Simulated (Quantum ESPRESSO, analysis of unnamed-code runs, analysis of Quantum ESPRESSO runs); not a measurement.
# Li on a Zn site in ZnO: charge-transition level, PBE (Quantum ESPRESSO), part 3 of 4

Aim: the charge-transition level of the Li on a Zn site in ZnO, to be set beside the measurement. Set-up: PBE, GBRV 1.5 PBE, cutoffs x 0.85, 32-site cell, PBE lattice, k: the single point 1/4 1/4 1/4 then 2x2x2 shifted, started with the impurity moved along one bond, dielectric constants 3.7 and 8.5 (handbook). The model is a cell of 32 host atoms with 1 Zn taken out and 1 Li put in. The level is the Fermi energy at which two charge states have equal formation energy, after a correction for the images of the charge. This set-up takes another basis size than the usual one.

Quantum ESPRESSO 7.5; PBE, GBRV 1.5 PBE, cutoffs x 0.85, 32-site cell, PBE lattice, k: the single point 1/4 1/4 1/4 then 2x2x2 shifted, started with the impurity moved along one bond, dielectric constants 3.7 and 8.5 (handbook).

So far: Set-up; Relaxation, charge 0; Single point, charge 0.

### Step 4. Relaxation, charge −1

Level of this step: Quantum ESPRESSO plane-wave DFT, PBE, GBRV 1.5 PBE potentials; relaxation of all atoms of a defect supercell (Quantum ESPRESSO).

The input, pw.in:

```
&CONTROL
  calculation = 'relax'
  prefix = 'pwscf'
  outdir = './tmp'
  pseudo_dir = './pseudo'
  tprnfor = .true.
  disk_io = 'low'
  nstep = 70
  forc_conv_thr = 0.00078
  etot_conv_thr = 0.0001
/
&SYSTEM
  ibrav = 0
  nat = 32
  ntyp = 3
  ecutwfc = 38
  ecutrho = 306
  nbnd = 204
  occupations = 'smearing'
  smearing = 'fd'
  degauss = 0.00073499
  tot_charge = -1
  nosym = .true.
/
&ELECTRONS
  conv_thr = 3d-08
  electron_maxstep = 100
  mixing_beta = 0.5
/
&IONS
  ion_dynamics = 'bfgs'
/
ATOMIC_SPECIES
Zn    65.3800 zn_pbe_v1.uspp.F.UPF
O     15.9990 o_pbe_v1.2.uspp.F.UPF
Li     6.9400 li_pbe_v1.4.uspp.F.UPF
CELL_PARAMETERS angstrom
   6.5528926842    0.0000000000    0.0000000000
  -3.2764463421    5.6749715869    0.0000000000
   0.0000000000    0.0000000000   10.5506706463
ATOMIC_POSITIONS crystal
Zn     0.1655066184    0.3332703724    0.2480463977
Zn     0.3324820990    0.1658391561   -0.0020151414
[... 1 atom line left out ...]
O      0.1669276522    0.3306331029    0.4390029529
Zn     0.1690827295    0.3366612772    0.7502208073
[... 3 atom lines left out ...]
Zn     0.1636613797    0.8325300343    0.2506971050
[... 2 atom lines left out ...]
O      0.1685898380    0.8333085878    0.4411632815
Zn     0.1666358480    0.8302854362    0.7495935061
Li     0.3356806108    0.6656013766    0.4763683638
O      0.3357815986    0.6700019816    0.7082797924
[... 6 atom lines left out ...]
Zn     0.8305367023    0.1648704860    0.4986805971
[... 2 atom lines left out ...]
Zn     0.6652353111    0.8349795528    0.2488860877
[... 2 atom lines left out ...]
O      0.6682409980    0.8319231954    0.4407045558
Zn     0.6668834859    0.8349176125    0.7514624813
[... 2 atom lines left out ...]
O      0.6695011714    0.8330866577    0.9392494712
K_POINTS crystal
1
0.25 0.25 0.25 1.0
```

The run is started by

```
$ OMP_NUM_THREADS=1 mpirun -n 4 pw.x -in pw.in > pw.out
```

Output:

```text
[banner, memory and clock lines left out]
          URL

     one sub-group per band group will be used

     bravais-lattice index     =            0
     lattice parameter (alat)  =      12.3832  a.u.
     unit-cell volume          =    2647.7283 (a.u.)^3
     number of atoms/cell      =           32
     number of atomic types    =            3
     number of electrons       =       400.00
     number of Kohn-Sham states=          204
     kinetic-energy cutoff     =      38.0000  Ry
     charge density cutoff     =     306.0000  Ry
     scf convergence threshold =      3.0E-08
     mixing beta               =       0.5000
     number of iterations used =            8  plain     mixing
     energy convergence thresh.=      1.0E-04
     force convergence thresh. =      7.8E-04
     Exchange-correlation=  SLA  PW   PBX  PBC
                           (   1   4   3   4   0   0   0)
     nstep                     =           70

     celldm(1)=  12.383172  celldm(2)=   0.000000  celldm(3)=   0.000000
     celldm(4)=   0.000000  celldm(5)=   0.000000  celldm(6)=   0.000000

     crystal axes: (cart. coord. in units of alat)
               a(1) = (   1.000000   0.000000   0.000000 )
               a(2) = (  -0.500000   0.866025   0.000000 )
               a(3) = (   0.000000   0.000000   1.610078 )

     reciprocal axes: (cart. coord. in units 2 pi/alat)
               b(1) = (  1.000000  0.577350 -0.000000 )
               b(2) = (  0.000000  1.154701  0.000000 )
               b(3) = (  0.000000 -0.000000  0.621088 )

     PseudoPot. # 1 for Zn read from file:
     zn_pbe_v1.uspp.F.UPF
     Pseudo is Ultrasoft, Zval = 20.0
     Generated by new atomic code, or converted to UPF format
     Using radial grid of  943 points,  6 beta functions with:
                l(1) =   0
                l(2) =   0
                l(3) =   1
                l(4) =   1
                l(5) =   2
                l(6) =   2
     Q(r) pseudized with  8 coefficients,  rinner =    1.100   1.100   1.100
                                                       1.100   1.100

     PseudoPot. # 2 for O  read from file:
     o_pbe_v1.2.uspp.F.UPF
     Pseudo is Ultrasoft + core correction, Zval =  6.0
     Generated by new atomic code, or converted to UPF format
     Using radial grid of  737 points,  5 beta functions with:
                l(1) =   0
                l(2) =   0
                l(3) =   1
                l(4) =   1
                l(5) =   2
     Q(r) pseudized with  8 coefficients,  rinner =    0.900   0.900   0.900
                                                       0.900   0.900

     PseudoPot. # 3 for Li read from file:
     li_pbe_v1.4.uspp.F.UPF
     Pseudo is Ultrasoft, Zval =  3.0
     Generated by new atomic code, or converted to UPF format
     Using radial grid of  751 points,  5 beta functions with:
                l(1) =   0
                l(2) =   0
                l(3) =   0
                l(4) =   1
                l(5) =   1
     Q(r) pseudized with 10 coefficients,  rinner =    1.150   1.150   1.150

     atomic species   valence    mass     pseudopotential
     Zn               20.00    65.38000     Zn( 1.00)
     O                 6.00    15.99900     O ( 1.00)
     Li                3.00     6.94000     Li( 1.00)

     No symmetry found

   Cartesian axes

     site n.     atom                  positions (alat units)
         1        Zn     tau(   1) = (  -0.0011286   0.2886206   0.3993741  )
         2        Zn     tau(   2) = (   0.2495625   0.1436209  -0.0032445  )
         3        O      tau(   3) = (   0.2502138   0.1452142   0.3083438  )
         4        O      tau(   4) = (   0.0016111   0.2863367   0.7068292  )
         5        Zn     tau(   5) = (   0.0007521   0.2915572   1.2079143  )
         6        Zn     tau(   6) = (   0.2481804   0.1439782   0.8023051  )
         7        O      tau(   7) = (   0.2471777   0.1446569   1.1093501  )
         8        O      tau(   8) = (   0.0008318   0.2914732   1.5120956  )
         9        Zn     tau(   9) = (  -0.2526036   0.7209922   0.4036420  )
        10        Zn     tau(  10) = (   0.0004481   0.5778203  -0.0032924  )
        11        O      tau(  11) = (   0.0009487   0.5770573   0.3025421  )
        12        O      tau(  12) = (  -0.2480645   0.7216664   0.7103074  )
        13        Zn     tau(  13) = (  -0.2485069   0.7190483   1.2069043  )
        14        Li     tau(  14) = (   0.0028799   0.5764277   0.7669904  )
        15        O      tau(  15) = (   0.0007806   0.5802387   1.1403860  )
        16        O      tau(  16) = (  -0.2491393   0.7187954   1.5125305  )
        17        Zn     tau(  17) = (   0.5010498   0.2911052   0.4037286  )
        18        Zn     tau(  18) = (   0.7525168   0.1452529  -0.0017741  )
        19        O      tau(  19) = (   0.7503399   0.1440975   0.3084517  )
        20        O      tau(  20) = (   0.4999536   0.2862273   0.7097701  )
        21        Zn     tau(  21) = (   0.5020788   0.2900543   1.2054902  )
        22        Zn     tau(  22) = (   0.7481015   0.1427820   0.8029148  )
        23        O      tau(  23) = (   0.7519680   0.1445176   1.1081414  )
        24        O      tau(  24) = (   0.5016228   0.2908073   1.5144482  )
        25        Zn     tau(  25) = (   0.2477455   0.7231135   0.4007261  )
        26        Zn     tau(  26) = (   0.4980007   0.5754829  -0.0016632  )
        27        O      tau(  27) = (   0.4977313   0.5792618   0.3047109  )
        28        O      tau(  28) = (   0.2522794   0.7204666   0.7095689  )
        29        Zn     tau(  29) = (   0.2494247   0.7230599   1.2099135  )
        30        Zn     tau(  30) = (   0.4984510   0.5792300   0.8028899  )
        31        O      tau(  31) = (   0.4971887   0.5762164   1.1108226  )
        32        O      tau(  32) = (   0.2529578   0.7214742   1.5122652  )

     number of k points=     1  Fermi-Dirac smearing, width (Ry)=  0.0007
                       cart. coord. in units 2pi/alat
        k(    1) = (   0.2500000   0.4330127   0.1552719), wk =   2.0000000

     Dense  grid:   239511 G-vectors     FFT dimensions: (  72,  72, 120)

     Smooth grid:    83749 G-vectors     FFT dimensions: (  50,  50,  80)

     Check: negative core charge=   -0.000001

     Initial potential from superposition of free atoms

     starting charge     398.5471, renormalised to     400.0000
     Starting wfcs are  264 randomized atomic wfcs

     Self-consistent Calculation

     iteration #  1     ecut=    38.00 Ry     beta= 0.50
     Davidson diagonalization with overlap
[...]
atom    4 type  2   force =     0.00009933   -0.00010155   -0.00038218
     atom    5 type  1   force =     0.00003508    0.00022626   -0.00008182
     atom    6 type  1   force =     0.00011855    0.00019019   -0.00023053
     atom    7 type  2   force =    -0.00003254    0.00007504    0.00006980
     atom    8 type  2   force =     0.00011939   -0.00013187    0.00014709
     atom    9 type  1   force =     0.00001870   -0.00004809    0.00029717
     atom   10 type  1   force =    -0.00009137    0.00002814    0.00030676
     atom   11 type  2   force =    -0.00007817    0.00002755   -0.00058315
     atom   12 type  2   force =     0.00013220   -0.00006098   -0.00035470
     atom   13 type  1   force =     0.00001419    0.00011583    0.00009189
     atom   14 type  3   force =    -0.00020018    0.00002638    0.00006416
     atom   15 type  2   force =    -0.00019277   -0.00009514   -0.00009628
     atom   16 type  2   force =     0.00005437    0.00005133    0.00017599
[...]
Total force =     0.002203     Total SCF correction =     0.000046
     Energy error            =      1.0E-05 Ry
     Gradient error          =      9.2E-04 Ry/Bohr

     number of scf cycles    =  18
     number of bfgs steps    =  17

     energy             old  =   -7455.0841655355 Ry
     energy             new  =   -7455.0841755994 Ry

     CASE: energy            _new < energy            _old

     new trust radius        =       0.0036614205 bohr
     new conv_thr            =       0.0000000003 Ry

ATOMIC_POSITIONS (crystal)
Zn               0.1669822238        0.3381396526        0.2555975445
Zn               0.3343710094        0.1648297173       -0.0009087087
O                0.3323155082        0.1675051119        0.1891469742
O                0.1709973470        0.3360038530        0.4411900043
Zn               0.1682788054        0.3400479583        0.7445095869
Zn               0.3303652166        0.1632286960        0.4962878189
O                0.3330578521        0.1676516087        0.6902979733
O                0.1678558748        0.3322555118        0.9387008971
Zn               0.1659677808        0.8342114742        0.2551378513
Zn               0.3354198732        0.6653887548       -0.0022069471
O                0.3324972469        0.6680327221        0.1875568011
O                0.1680622662        0.8317984457        0.4411662318
Zn               0.1676714391        0.8326334672        0.7447983110
Li               0.3327091413        0.6676808398        0.5017751960
O                0.3326879273        0.6680765820        0.6909296330
O                0.1674842869        0.8329854946        0.9388095659
[...]
NEW-OLD atomic charge density approx. for the potential

     Check: negative core charge=   -0.000001

     Self-consistent Calculation

     iteration #  1     ecut=    38.00 Ry     beta= 0.50
     Davidson diagonalization with overlap
     ethr =  1.00E-06,  avg # of iterations =  3.0

     Threshold (ethr) on eigenvalues was too large:
     Diagonalizing with lowered threshold

     Davidson diagonalization with overlap
     ethr =  6.64E-10,  avg # of iterations =  4.0

     total energy              =   -7455.08418261 Ry
     estimated scf accuracy    <       0.00000414 Ry

     iteration #  2     ecut=    38.00 Ry     beta= 0.50
     Davidson diagonalization with overlap
     ethr =  1.04E-09,  avg # of iterations =  3.0

     total energy              =   -7455.08418312 Ry
     estimated scf accuracy    <       0.00000102 Ry

     iteration #  3     ecut=    38.00 Ry     beta= 0.50
     Davidson diagonalization with overlap
     ethr =  2.56E-10,  avg # of iterations =  3.0

     total energy              =   -7455.08418334 Ry
     estimated scf accuracy    <       0.00000024 Ry

     iteration #  4     ecut=    38.00 Ry     beta= 0.50
     Davidson diagonalization with overlap
     ethr =  5.95E-11,  avg # of iterations =  2.0

     total energy              =   -7455.08418338 Ry
     estimated scf accuracy    <       0.00000002 Ry

     iteration #  5     ecut=    38.00 Ry     beta= 0.50
     Davidson diagonalization with overlap
     ethr =  4.23E-12,  avg # of iterations =  3.0

     total energy              =   -7455.08418338 Ry
     estimated scf accuracy    <          4.3E-09 Ry

     iteration #  6     ecut=    38.00 Ry     beta= 0.50
     Davidson diagonalization with overlap
     ethr =  1.08E-12,  avg # of iterations =  2.0

     total energy              =   -7455.08418338 Ry
     estimated scf accuracy    <          5.1E-10 Ry

     iteration #  7     ecut=    38.00 Ry     beta= 0.50
     Davidson diagonalization with overlap
     ethr =  1.29E-13,  avg # of iterations =  2.0

     End of self-consistent calculation

          k = 0.2500 0.4330 0.1553 ( 10477 PWs)   bands (ev):

  -115.7596-115.7571-115.7558-115.7231-115.7179-115.6922-115.5954-115.5885
  -115.5865-115.5608-115.5604-115.5601-115.4042-115.3697-115.3679 -69.9596
[...]
3.4283   3.4383   3.4547   3.4690   3.4887   3.5002   3.5388   3.5504
     3.5802   3.6019   3.6365   3.6474   3.6790   3.6925   3.7292   3.7607
     4.0576   4.0736   4.1114   4.1765   4.1882   4.2432   4.4325   4.5398
     4.6516   4.7959   4.9034   4.9290   4.9894   5.0212   5.1102   5.2758
     5.4429   5.5686   5.6639   5.7317   5.7971   5.8356   5.8461   5.9430
     5.9917   6.0561   6.1525   6.2190   6.2433   6.2996   6.3533   6.4737
     6.5484   6.6319   6.6532   6.7203   6.7760   6.8453   6.8923   6.9472
     7.0329   7.0788   7.0945   7.1506   7.1751   7.2295   7.4365   7.5192
    10.8456  11.7547  12.1444  12.2463

     the Fermi energy is     8.3398 ev

!    total energy              =   -7455.08418338 Ry
     estimated scf accuracy    <          3.2E-11 Ry
     smearing contrib. (-TS)   =       0.00000000 Ry
     internal energy E=F+TS    =   -7455.08418338 Ry

     The total energy is F=E-TS. E is the sum of the following terms:
     one-electron contribution =   -6295.57900757 Ry
     hartree contribution      =    3303.48928793 Ry
     xc contribution           =    -755.32632415 Ry
     ewald contribution        =   -3707.66813958 Ry

     convergence has been achieved in   7 iterations

     Forces acting on atoms (cartesian axes, Ry/au):

[...]
atom   25 type  1   force =    -0.00019783   -0.00020870    0.00029118
     atom   26 type  1   force =     0.00005827    0.00034356    0.00040986
     atom   27 type  2   force =    -0.00005175   -0.00003790    0.00002778
     atom   28 type  2   force =     0.00025742    0.00008311   -0.00037501
     atom   29 type  1   force =    -0.00025111   -0.00006859    0.00011548
     atom   30 type  1   force =     0.00020625    0.00008612   -0.00015848
     atom   31 type  2   force =    -0.00001418    0.00014875   -0.00006842
     atom   32 type  2   force =     0.00006994    0.00000725    0.00003423

     Total force =     0.001748     Total SCF correction =     0.000047
     Energy error            =      7.8E-06 Ry
     Gradient error          =      5.2E-04 Ry/Bohr

     bfgs converged in  19 scf cycles and  18 bfgs steps
     (criteria: energy <  1.0E-04 Ry, force <  7.8E-04 Ry/Bohr)

     End of BFGS Geometry Optimization

     Final energy             =   -7455.0841833812 Ry

     File ./tmp/pwscf.bfgs deleted, as requested
Begin final coordinates

ATOMIC_POSITIONS (crystal)
[...]
Zn               0.6623881147        0.8335904251        0.2555270849
Zn               0.8355806342        0.6661042534       -0.0009400902
O                0.8326891739        0.6678565156        0.1891293006
O                0.6639710666        0.8290468068        0.4411493505
Zn               0.6606801591        0.8324992502        0.7445459901
Zn               0.8363325430        0.6692709795        0.4962469262
O                0.8327916815        0.6674152060        0.6902858713
O                0.6687080084        0.8332107150        0.9387047585
End final coordinates
```

The steps of the relaxation:

```
step  energy less that of the first step (eV)
   0                                   0.0000
   1                                  -0.1411
   2                                  -0.2263
   3                                  -0.2569
   4                                  -0.2803
   5                                  -0.3043
   6                                  -0.3343
   7                                  -0.3569
   8                                  -0.3661
   9                                  -0.3746
  10                                  -0.3765
  11                                  -0.3778
  12                                  -0.3790
  13                                  -0.3796
  14                                  -0.3803
  15                                  -0.3806
  16                                  -0.3808
  17                                  -0.3809
  18                                  -0.3810
```

The atoms that moved most (Å):

```
atom      dx      dy      dz  length
Li14  -0.026   0.012   0.268   0.270
 O15  -0.014  -0.011  -0.183   0.184
 Zn1  -0.006   0.028   0.080   0.085
Zn29  -0.033  -0.014  -0.073   0.081
Zn25  -0.014  -0.008   0.070   0.072
Zn22   0.060  -0.018  -0.025   0.068
 Zn5  -0.016   0.019  -0.060   0.065
Zn13  -0.001   0.013  -0.051   0.052
```

Final coordinates:

```
CELL_PARAMETERS angstrom
6.55289 0.00000 0.00000
-3.27645 5.67497 0.00000
0.00000 0.00000 10.55067
ATOMIC_POSITIONS crystal
Zn 0.16698 0.33814 0.25560
Zn 0.33437 0.16483 0.99909
O 0.33232 0.16751 0.18915
O 0.17100 0.33600 0.44119
Zn 0.16828 0.34005 0.74451
Zn 0.33037 0.16323 0.49629
O 0.33306 0.16765 0.69030
O 0.16786 0.33226 0.93870
Zn 0.16597 0.83421 0.25514
Zn 0.33542 0.66539 0.99779
O 0.33250 0.66803 0.18756
O 0.16806 0.83180 0.44117
Zn 0.16767 0.83263 0.74480
Li 0.33271 0.66768 0.50178
O 0.33269 0.66808 0.69093
O 0.16748 0.83299 0.93881
Zn 0.66528 0.33478 0.25085
Zn 0.83618 0.16499 0.99926
O 0.83323 0.16741 0.18935
O 0.66805 0.33170 0.44060
Zn 0.66576 0.33474 0.74676
Zn 0.83815 0.16172 0.49628
O 0.83335 0.16746 0.69023
O 0.66794 0.33264 0.93924
Zn 0.66239 0.83359 0.25553
Zn 0.83558 0.66610 0.99906
O 0.83269 0.66786 0.18913
O 0.66397 0.82905 0.44115
Zn 0.66068 0.83250 0.74455
Zn 0.83633 0.66927 0.49625
O 0.83279 0.66742 0.69029
O 0.66871 0.83321 0.93870
```

Neighbours of Li14 at the end:

```
atom  distance (Å)
 O12         1.972
 O28         1.986
  O4         1.988
 O15         1.996
 Zn5         3.165
Zn29         3.166
Zn13         3.175
 Zn1         3.201
Zn25         3.202
 Zn9         3.217
 Zn6         3.255
Zn30         3.258
```

From the first step to the last the energy fell by 0.381 eV, and the largest move was 0.27 Å (Li14).

(Part 3 of 4 ends here.)

[Logs are printed without paths, hosts, clocks, repeated set-up lines and the standing remarks that a program may print on its own settings, such as how far it seeks lower states.]

[Hosts, paths, dates, database ids (printed as entryN), source tags and the programs' standing remarks are cut or masked in the printed files.]

[For some hosts the program warned that the k-mesh of the response run may be too coarse for force constants and the static dielectric constant; such warnings are not shown here.]
